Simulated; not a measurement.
Theory: DFT PBE, scalar-relativistic, plane waves, PAW, and for the lanthanide a 4f-in-core norm-conserving potential. Settings: cutoff 690 eV, Γ-centred meshes spaced at most about 0.3 Å⁻¹ (2π included), Gaussian smearing. No spin polarisation.

All energies are static (0 K, no zero-point motion).

Question: Order these relaxed structures of NaTbBr4 by energy, lowest first, with the energy over the lowest of them.
A.

```
Na Tb Br
1.0
     7.43846    0.00000    0.00000
     0.00000    7.43846    0.00000
     0.00000    0.00000    3.75410
Na Tb Br
1 1 4
Direct
  0.50000 0.50000 0.50000
  0.00000 0.00000 0.00000
  0.22413 0.77587 0.50000
  0.77587 0.22413 0.50000
  0.22413 0.22413 0.50000
  0.77587 0.77587 0.50000
```

B.

```
Na Tb Br
1.0
     4.98124    0.00000    0.00000
     0.00000    4.98124    0.00000
     0.00000    0.00000    7.30149
Na Tb Br
1 1 4
Direct
  0.00000 0.00000 0.00000
  0.50000 0.50000 0.50000
  0.50000 0.00000 0.73390
  0.00000 0.50000 0.26610
  0.50000 0.00000 0.26610
  0.00000 0.50000 0.73390
```

Answer: B (0 meV/atom), A (123 meV/atom). Forms: B P4/mmm; A P4/mmm. Counting Br atoms around Na and Tb (those within 1.25 times the shortest such distance or 1.15 times the sum of covalent radii, 1.27 where that leaves under three): B has Na 8, Tb 8; A has Na 4, Tb 8. Both come from invented guesses. Shaken at random and relaxed again, B falls into a cell with space group C2 (No. 5), 59 meV/atom lower and the lowest form computed, so it is a saddle point or a shallow minimum.

Cells without such a test can be saddle points. Some structure types and database cells were kept out of the candidates from the start, so a known form may be missing.

The lanthanide is trivalent by construction, without f bands, f moments or other valences.
